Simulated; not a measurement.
## HgSeCl: relaxation

input.yaml:

```yaml
crystal:
  lattice:
    - [6.294231, 0.0, 0.0]
    - [0.0, 4.314023, 0.0]
    - [-0.204487, 0.0, 8.807528]
  atoms:
    - { symbol: Hg, position: [0.049, 0.25, 0.202] }
    - { symbol: Hg, position: [0.951, 0.75, 0.798] }
    - { symbol: Cl, position: [0.737, 0.25, 0.027] }
    - { symbol: Cl, position: [0.263, 0.75, 0.973] }
    - { symbol: Se, position: [0.351, 0.25, 0.364] }
    - { symbol: Se, position: [0.649, 0.75, 0.636] }
  symmetry: { tolerance: 0.0003 }
kpoints:
  mp_grid: { grid: [4, 6, 3], shift: [0, 0, 0] }
magnetization:
  spin_polarized: false
scf:
  occupations: { method: fermi_dirac }
  lower_state_search: "off"
hamiltonian:
  pseudopotentials: { kind: paw }
  xc: r2scan
basis:
  ecutwfc: 500
  fft_grid_basis: typed
relax:
  max_steps: 60
  cell: { p_target: 0.0 }
  f_tol: 0.03
output:
  forces: true
  stress: true
  eigenvalues: true
  bader: true
  populations: true
  elf: true
  write_potential: true
  volumetric_format: npy
  dos:
    e_range: [-12, 8]
    de: 0.05
    projected: { site_lists: { Cl: [Cl], Hg: [Hg], Se: [Se] } }
checkpoint:
  read: saved_state
```

Launch command:

```bash
dft run input.yaml --threads 2 --pin off --max-ram 2560MiB --backend cpu --events-out ev --progress --plain --runs-dir out
```

Origin of the cell: a known structure type with other elements, at an estimated volume, so it need not be a known compound.

The smearing width isn't typed, so it takes its default of 0.1 eV.

The saved state is a converged single point of the same cell.

Steps («new basis» is an SCF on plane waves selected anew at the same cell):

```tsv
step	ΔF (meV/atom)	max force component (eV/Å)	P (GPa)	volume (Å³)	SCF iterations	step was
1	0.0	1.242	-1.44	239.15	7	accepted
2	-79.7	0.482	-0.45	222.94	8	accepted
3	-129.0	0.488	-0.07	212.73	8	accepted
4	-159.5	0.271	0.84	203.39	8	accepted
5	-196.9	0.400	0.47	203.55	8	accepted
6	-224.4	0.384	0.42	204.66	8	accepted
7	-274.6	0.393	0.31	208.05	8	accepted
8	-328.5	0.269	-0.14	210.29	8	accepted
9	-380.1	0.279	-0.12	208.83	7	accepted
10	-400.2	0.640	0.97	206.37	7	accepted
11	-409.9	0.235	-0.31	203.03	8	accepted
12	-408.2	0.297	0.29	200.18	7	rejected
13	-416.4	0.032	-0.11	202.23	11	accepted
14	-421.0	0.040	0.00	197.94	6	accepted
15	-427.5	0.098	-0.21	192.51	7	accepted
16	-435.1	0.146	0.16	182.88	7	accepted
17	-440.4	0.191	-0.12	173.92	6	accepted
18	-443.8	0.193	-0.13	165.02	6	accepted
19	-447.3	0.382	-0.83	161.16	7	accepted
20	-424.5	1.321	2.57	154.93	7	rejected
21	-456.7	0.161	-0.31	159.82	10	accepted
22	-458.9	0.026	-0.02	158.54	6	accepted
23	-457.5	0.058	0.14	154.83	8	rejected
24	-459.1	0.011	0.00	157.86	10	accepted
25	-459.1	0.023	0.02	157.02	6	accepted
26	-459.1	0.007	0.02	157.23	6	accepted
27	-459.1	0.002	-0.01	157.20	6	accepted
28	-459.9	0.002	0.05	157.20	7	new basis
29	-459.9	0.015	-0.01	157.38	6	accepted
30	-459.9	0.002	0.01	157.33	5	accepted
31	-459.9	0.002	0.01	157.33	5	new basis
```

Step 1, with forces in eV/Å:

```xyz
6
Lattice="6.294 0.000 0.000 0.000 4.314 0.000 -0.204 0.000 8.808" Properties=species:S:1:pos:R:3:forces:R:3 pbc="T T T" step=1
Hg    0.267    1.079    1.779   -1.167    0.000   -1.242
Hg    5.823    3.236    7.028    1.167    0.000    1.242
Cl    4.633    1.079    0.238    0.881    0.000    0.653
Cl    1.456    3.236    8.570   -0.881    0.000   -0.653
Se    2.135    1.079    3.206    0.700    0.000    0.778
Se    3.955    3.236    5.602   -0.700    0.000   -0.778
```

Step 2, with forces in eV/Å:

```xyz
6
Lattice="6.173 0.000 -0.023 0.000 4.192 0.000 -0.233 0.000 8.616" Properties=species:S:1:pos:R:3:forces:R:3 pbc="T T T" step=2
Hg    0.347    1.048    1.712    0.325    0.000    0.259
Hg    5.593    3.144    6.881   -0.325    0.000   -0.259
Cl    4.674    1.048    0.263   -0.375    0.000   -0.106
Cl    1.266    3.144    8.330    0.375    0.000    0.106
Se    2.194    1.048    3.281    0.306    0.000    0.482
Se    3.747    3.144    5.311   -0.306    0.000   -0.482
```

Step 3, with forces in eV/Å:

```xyz
6
Lattice="6.067 0.000 -0.088 0.000 4.136 0.000 -0.320 0.000 8.482" Properties=species:S:1:pos:R:3:forces:R:3 pbc="T T T" step=3
Hg    0.374    1.034    1.753    0.386    0.000    0.296
Hg    5.373    3.102    6.641   -0.386    0.000   -0.296
Cl    4.584    1.034    0.263   -0.488    0.000   -0.279
Cl    1.162    3.102    8.131    0.488    0.000    0.279
Se    2.206    1.034    3.373    0.382    0.000    0.412
Se    3.541    3.102    5.021   -0.382    0.000   -0.412
```

Step 4, with forces in eV/Å:

```xyz
6
Lattice="5.961 0.000 -0.157 0.000 4.108 0.000 -0.413 0.000 8.317" Properties=species:S:1:pos:R:3:forces:R:3 pbc="T T T" step=4
Hg    0.402    1.027    1.766    0.122    0.000    0.071
Hg    5.145    3.081    6.394   -0.122    0.000   -0.071
Cl    4.467    1.027    0.208   -0.271    0.000   -0.241
Cl    1.081    3.081    7.952    0.271    0.000    0.241
Se    2.247    1.027    3.412    0.247    0.000   -0.051
Se    3.300    3.081    4.748   -0.247    0.000    0.051
```

Step 5, with forces in eV/Å:

```xyz
6
Lattice="5.870 0.000 -0.166 0.000 4.224 0.000 -0.424 0.000 8.221" Properties=species:S:1:pos:R:3:forces:R:3 pbc="T T T" step=5
Hg    0.472    1.056    1.735   -0.127    0.000   -0.145
Hg    4.975    3.168    6.320    0.127    0.000    0.145
Cl    4.377    1.056    0.162    0.135    0.000   -0.064
Cl    1.070    3.168    7.893   -0.135    0.000    0.064
Se    2.391    1.056    3.332    0.400    0.000   -0.123
Se    3.055    3.168    4.723   -0.400    0.000    0.123
```

Step 7, with forces in eV/Å:

```xyz
6
Lattice="5.735 0.000 -0.312 0.000 4.543 0.000 -0.624 0.000 8.018" Properties=species:S:1:pos:R:3:forces:R:3 pbc="T T T" step=7
Hg    0.574    1.136    1.636    0.233    0.000    0.056
Hg    4.538    3.408    6.069   -0.233    0.000   -0.056
Cl    4.332    1.136   -0.054    0.018    0.000   -0.014
Cl    0.780    3.408    7.760   -0.018    0.000    0.014
Se    2.534    1.136    3.219   -0.162    0.000    0.393
Se    2.578    3.408    4.486    0.162    0.000   -0.393
```

Step 8, with forces in eV/Å:

```xyz
6
Lattice="5.666 0.000 -0.397 0.000 4.751 0.000 -0.739 0.000 7.864" Properties=species:S:1:pos:R:3:forces:R:3 pbc="T T T" step=8
Hg    0.615    1.188    1.592    0.267    0.000    0.181
Hg    4.312    3.563    5.875   -0.267    0.000   -0.181
Cl    4.302    1.188   -0.167    0.041    0.000   -0.031
Cl    0.625    3.563    7.634   -0.041    0.000    0.031
Se    2.545    1.188    3.208   -0.205    0.000    0.269
Se    2.382    3.563    4.260    0.205    0.000   -0.269
```

Step 9, with forces in eV/Å:

```xyz
6
Lattice="5.557 0.000 -0.494 0.000 4.963 0.000 -0.871 0.000 7.649" Properties=species:S:1:pos:R:3:forces:R:3 pbc="T T T" step=9
Hg    0.632    1.241    1.548    0.279    0.000    0.240
Hg    4.053    3.723    5.607   -0.279    0.000   -0.240
Cl    4.231    1.241   -0.298    0.036    0.000   -0.067
Cl    0.454    3.723    7.453   -0.036    0.000    0.067
Se    2.501    1.241    3.192   -0.241    0.000   -0.080
Se    2.185    3.723    3.963    0.241    0.000    0.080
```

Step 10, with forces in eV/Å:

```xyz
6
Lattice="5.415 0.000 -0.600 0.000 5.177 0.000 -1.016 0.000 7.475" Properties=species:S:1:pos:R:3:forces:R:3 pbc="T T T" step=10
Hg    0.644    1.294    1.516   -0.521    0.000   -0.447
Hg    3.755    3.883    5.358    0.521    0.000    0.447
Cl    4.132    1.294   -0.437   -0.063    0.000   -0.141
Cl    0.267    3.883    7.312    0.063    0.000    0.141
Se    2.401    1.294    3.114    0.544    0.000    0.640
Se    1.998    3.883    3.761   -0.544    0.000   -0.640
```

Step 11, with forces in eV/Å:

```xyz
6
Lattice="5.318 0.000 -0.646 0.000 5.267 0.000 -1.076 0.000 7.380" Properties=species:S:1:pos:R:3:forces:R:3 pbc="T T T" step=11
Hg    0.573    1.317    1.438    0.132    0.000    0.150
Hg    3.669    3.950    5.296   -0.132    0.000   -0.150
Cl    3.980    1.317   -0.593    0.061    0.000   -0.060
Cl    0.262    3.950    7.327   -0.061    0.000    0.060
Se    2.367    1.317    3.102   -0.235    0.000   -0.100
Se    1.875    3.950    3.633    0.235    0.000    0.100
```

Step 13, with forces in eV/Å:

```xyz
6
Lattice="5.225 0.000 -0.615 0.000 5.241 0.000 -1.031 0.000 7.507" Properties=species:S:1:pos:R:3:forces:R:3 pbc="T T T" step=13
Hg    0.560    1.310    1.481    0.017    0.000    0.029
Hg    3.634    3.930    5.411   -0.017    0.000   -0.029
Cl    3.934    1.310   -0.606    0.004    0.000   -0.025
Cl    0.260    3.930    7.497   -0.004    0.000    0.025
Se    2.316    1.310    3.169   -0.032    0.000   -0.009
Se    1.877    3.930    3.722    0.032    0.000    0.009
```

Step 14, with forces in eV/Å:

```xyz
6
Lattice="5.076 0.000 -0.574 0.000 5.236 0.000 -0.968 0.000 7.557" Properties=species:S:1:pos:R:3:forces:R:3 pbc="T T T" step=14
Hg    0.549    1.309    1.489   -0.015    0.000    0.032
Hg    3.559    3.927    5.494    0.015    0.000   -0.032
Cl    3.809    1.309   -0.604   -0.013    0.000   -0.026
Cl    0.299    3.927    7.587    0.013    0.000    0.026
Se    2.267    1.309    3.215    0.040    0.000    0.008
Se    1.841    3.927    3.768   -0.040    0.000   -0.008
```

Step 15, with forces in eV/Å:

```xyz
6
Lattice="4.864 0.000 -0.503 0.000 5.251 0.000 -0.861 0.000 7.626" Properties=species:S:1:pos:R:3:forces:R:3 pbc="T T T" step=15
Hg    0.526    1.313    1.535   -0.091    0.000   -0.098
Hg    3.477    3.938    5.588    0.091    0.000    0.098
Cl    3.636    1.313   -0.576    0.046    0.000    0.024
Cl    0.367    3.938    7.699   -0.046    0.000   -0.024
Se    2.215    1.313    3.294    0.048    0.000   -0.022
Se    1.788    3.938    3.829   -0.048    0.000    0.022
```

Step 16, with forces in eV/Å:

```xyz
6
Lattice="4.585 0.000 -0.411 0.000 5.281 0.000 -0.724 0.000 7.618" Properties=species:S:1:pos:R:3:forces:R:3 pbc="T T T" step=16
Hg    0.509    1.320    1.516    0.034    0.000    0.146
Hg    3.352    3.961    5.691   -0.034    0.000   -0.146
Cl    3.418    1.320   -0.571   -0.108    0.000   -0.108
Cl    0.443    3.961    7.778    0.108    0.000    0.108
Se    2.147    1.320    3.334    0.031    0.000   -0.005
Se    1.714    3.961    3.873   -0.031    0.000    0.005
```

Step 17, with forces in eV/Å:

```xyz
6
Lattice="4.319 0.000 -0.309 0.000 5.319 0.000 -0.573 0.000 7.610" Properties=species:S:1:pos:R:3:forces:R:3 pbc="T T T" step=17
Hg    0.458    1.330    1.554   -0.191    0.000   -0.170
Hg    3.288    3.990    5.748    0.191    0.000    0.170
Cl    3.186    1.330   -0.568    0.126    0.000    0.047
Cl    0.560    3.990    7.869   -0.126    0.000   -0.047
Se    2.082    1.330    3.389    0.064    0.000    0.048
Se    1.664    3.990    3.912   -0.064    0.000   -0.048
```

Step 19, with forces in eV/Å:

```xyz
6
Lattice="4.052 0.000 -0.011 0.000 5.516 0.000 -0.147 0.000 7.210" Properties=species:S:1:pos:R:3:forces:R:3 pbc="T T T" step=19
Hg    0.315    1.379    1.502    0.237    0.000    0.382
Hg    3.590    4.137    5.697   -0.237    0.000   -0.382
Cl    2.998    1.379   -0.502    0.108    0.000   -0.069
Cl    0.908    4.137    7.701   -0.108    0.000    0.069
Se    2.026    1.379    3.387   -0.345    0.000   -0.114
Se    1.880    4.137    3.812    0.345    0.000    0.114
```

Step 21, with forces in eV/Å:

```xyz
6
Lattice="4.093 0.000 0.027 0.000 5.485 0.000 -0.095 0.000 7.119" Properties=species:S:1:pos:R:3:forces:R:3 pbc="T T T" step=21
Hg    0.334    1.371    1.537    0.109    0.000    0.161
Hg    3.663    4.114    5.609   -0.109    0.000   -0.161
Cl    3.081    1.371   -0.447    0.036    0.000   -0.046
Cl    0.916    4.114    7.593   -0.036    0.000    0.046
Se    2.016    1.371    3.405   -0.142    0.000   -0.034
Se    1.981    4.114    3.741    0.142    0.000    0.034
```

Step 22, with forces in eV/Å:

```xyz
6
Lattice="4.104 0.000 0.067 0.000 5.455 0.000 -0.040 0.000 7.081" Properties=species:S:1:pos:R:3:forces:R:3 pbc="T T T" step=22
Hg    0.362    1.364    1.552    0.004    0.000    0.026
Hg    3.702    4.092    5.595   -0.004    0.000   -0.026
Cl    3.128    1.364   -0.412    0.004    0.000   -0.005
Cl    0.936    4.092    7.560   -0.004    0.000    0.005
Se    2.018    1.364    3.427   -0.001    0.000    0.009
Se    2.046    4.092    3.721    0.001    0.000   -0.009
```

Step 25, with forces in eV/Å:

```xyz
6
Lattice="4.097 0.000 0.111 0.000 5.456 0.000 0.022 0.000 7.025" Properties=species:S:1:pos:R:3:forces:R:3 pbc="T T T" step=25
Hg    0.373    1.364    1.554   -0.020    0.000   -0.018
Hg    3.746    4.092    5.582    0.020    0.000    0.018
Cl    3.145    1.364   -0.391    0.012    0.000    0.023
Cl    0.974    4.092    7.527   -0.012    0.000   -0.023
Se    2.035    1.364    3.429    0.022    0.000   -0.003
Se    2.084    4.092    3.707   -0.022    0.000    0.003
```

Step 31, with forces in eV/Å:

```xyz
6
Lattice="4.097 0.000 0.114 0.000 5.466 0.000 0.027 0.000 7.027" Properties=species:S:1:pos:R:3:forces:R:3 pbc="T T T" step=31
Hg    0.375    1.367    1.555    0.002    0.000    0.000
Hg    3.749    4.100    5.586   -0.002    0.000    0.000
Cl    3.149    1.367   -0.385   -0.001    0.000   -0.002
Cl    0.974    4.100    7.527    0.001    0.000    0.002
Se    2.042    1.367    3.428   -0.001    0.000    0.000
Se    2.081    4.100    3.714    0.001    0.000    0.000
```

| Property | Result |
| --- | --- |
| Free energy lowered by | 459.9 meV/atom |
| Volume change | -34.21 % |
| Final pressure | 0.01 GPa |
| Relaxation steps listed | 31 |

Caveats: no spin, though holes on the anions or broken bonds may carry moments; no spin-orbit coupling, though heavy elements are present; the k mesh is coarse if the cell is a metal; the relaxation held the start's symmetry, so the end may be a saddle point.

The run took 960 s of wall time on 2 CPU thread(s) of a shared host, from a saved density.
